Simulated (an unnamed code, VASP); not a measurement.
**LaB2: VASP beside the unnamed code**

INCAR

```
SYSTEM = LaB2
PREC     = Accurate       ! precision mode
ENCUT    = 520            ! plane-wave cutoff, eV
EDIFF    = 1E-6           ! SCF threshold, eV
ISMEAR   = -1             ! smearing method
SIGMA    = 0.1            ! smearing width, eV
LREAL    = .FALSE.        ! projectors in reciprocal space
LASPH    = .TRUE.         ! aspherical terms in the spheres
NELM     = 60             ! most SCF steps
ALGO     = Normal         ! electronic algorithm
ISIF     = 2              ! what is computed and relaxed
LWAVE    = .FALSE.        ! write WAVECAR
LCHARG   = .FALSE.        ! write CHGCAR
GGA      = PS             ! functional
NBANDS   = 26             ! bands
```

The input KPOINTS:

```
regular mesh
0
G
  6 10 7
  0 0 0
```

POSCAR

```
LaB2
1.0
    5.5750670000      0.0000000000      0.0000000000
    0.0000000000      3.4183590000      0.0000000000
    0.0000000000      0.0000000000      4.8752080000
La B
2 4
Direct
    0.2500000000      0.2500000000      0.1535000000
    0.7500000000      0.7500000000      0.8465000000
    0.0580000000      0.2500000000      0.6320000000
    0.4420000000      0.2500000000      0.6320000000
    0.5580000000      0.7500000000      0.3680000000
    0.9420000000      0.7500000000      0.3680000000
```

Input for the unnamed code:

```yaml
crystal:
  lattice:
    - [5.575067, 0.0, 0.0]
    - [0.0, 3.418359, 0.0]
    - [0.0, 0.0, 4.875208]
  atoms:
    - { symbol: La, position: [0.25, 0.25, 0.1535] }
    - { symbol: La, position: [0.75, 0.75, 0.8465] }
    - { symbol: B, position: [0.058, 0.25, 0.632] }
    - { symbol: B, position: [0.442, 0.25, 0.632] }
    - { symbol: B, position: [0.558, 0.75, 0.368] }
    - { symbol: B, position: [0.942, 0.75, 0.368] }
  symmetry: { tolerance: 0.0003 }
kpoints:
  mp_grid: { grid: [6, 10, 7], shift: [0, 0, 0] }
  band_path:
    path:
      - [0.0, 0.0, 0.0]
      - [0.0, 0.5, 0.0]
      - [0.5, 0.5, 0.0]
      - [0.5, 0.0, 0.0]
      - [0.0, 0.0, 0.0]
      - [0.0, 0.0, -0.5]
      - [0.0, 0.5, -0.5]
      - [0.5, 0.5, -0.5]
      - [0.5, 0.0, -0.5]
    npoints: 6
magnetization:
  spin_polarized: false
scf:
  occupations: { method: fermi_dirac }
  lower_state_search: "off"
  max_iter: 200
hamiltonian:
  pseudopotentials: { kind: paw }
  xc: pbesol
basis:
  ecutwfc: 420
  fft_grid_basis: typed
output:
  forces: true
  stress: true
  eigenvalues: true
  bader: true
  populations: true
  elf: true
  write_potential: true
  volumetric_format: npy
  dos:
    e_range: [-12, 8]
    de: 0.05
    projected: { site_lists: { B: [B], La: [La] } }
checkpoint:
  read: saved_state
```

Alike in both runs: task single point; functional PBEsol; k mesh 6 × 10 × 7; no spin polarisation.

```csv
,VASP,unnamed code
version,VASP 6.6.1,unnamed code
potentials or method,"VASP PAW PBE potentials, release 64 (La, B)",PAW plane waves
plane-wave cutoff (eV),520,420
occupations,"fermi-dirac, width 0.1 eV",fermi-dirac
valence electrons in the cell,34,34
```

|  | VASP | unnamed code | unnamed code less VASP |
| --- | --- | --- | --- |
| pressure (GPa) | 2.0 | 2.0 | -0.05 |
| largest component of the traceless stress (GPa) | 5.29 | 5.32 | +0.028 |
| rms of the force components (eV/Å) | 1.040 | 1.040 | +0.0006 |

Atom by atom the forces differ by 0.001 eV/Å (rms over components).

Caveats: the PAW data sets were made with another functional, which shifts forces and pressure a little (VASP). The runs have no spin-orbit coupling, so splittings on La are missing.
